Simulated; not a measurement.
The elements of this relaxed trial crystal are hidden behind letters.

```
lattice vectors (Å)
   3.2300    0.0000    0.0000
  -1.6150    2.7973    0.0000
   0.0000    0.0000   16.9082
fractional positions
X 0.3333 0.6667 0.3602
X 0.3333 0.6667 0.1398
X 0.6667 0.3333 0.8602
X 0.6667 0.3333 0.6398
Z 0.0000 0.0000 0.5000
Z 0.0000 0.0000 0.0000
Q 0.6667 0.3333 0.2500
Q 0.3333 0.6667 0.7500
```

These are results of DFT PBE, scalar-relativistic, plane waves, PAW, not measurements. Cutoff 420 eV, Γ-centred 12×12×2 mesh (8-atom cell), Gaussian smearing of 0.10 eV, no spin polarisation.

| Item | Value |
| --- | --- |
| Space group | P6_3/mmc (No. 194) |
| Conventional cell | a = 3.230 Å, c = 16.908 Å |
| Volume per atom | 19.10 Å³ |
| Density | 8.34 g/cm³ |
| Formation energy | −0.24 eV/atom |
| Gap on the 12×12×2 mesh of the 8-atom cell | 0 eV (a metal) |

Energies are uncorrected and count from the elements' standard states at the same level.

Q: X is a d-block element of period 5, Z is a p-block element of period 5 and Q is a p-block element of period 4. Which elements are they?

A: X = Nb, Z = Sn, Q = Se, so the formula is Nb2SnSe. Density times volume gives a mean mass of 8.34 × 19.10/1.6605 = 95.9 u per atom, and this set has 95.9 u. Nb has 3 Se at 2.64 Å, 3 Sn at 3.01 Å and 6 Nb at 3.23 Å; around Sn lie 6 Nb at 3.01 Å and 6 Sn at 3.23 Å; Se has 6 Nb at 2.64 Å and 6 Se at 3.23 Å. Other sets within the hints have nearly the same mass, so mass alone doesn't settle it; this one was computed.

Symmetry constrained the relaxation, so the result can be a saddle point. Another cell of the same search, in P-6m2, lies 62 meV/atom lower, so this cell isn't the stable form at this level.

Wall-clock times, where recorded: PBE single point (8 atoms), 28 s; PBE cell relaxation (3 runs, 4 to 8 atoms), 77 s to 3.2 min each. They ran on one thread of Intel Xeon at 2.5 GHz (Skylake/Cascade Lake). Launch command: `dft run input.yaml --threads 1 --pin off --max-ram 2560MiB --backend cpu --events-out ev --progress --plain --runs-dir out`. This isn't a like-for-like benchmark. The hosts were shared with other jobs. The program was a development build.
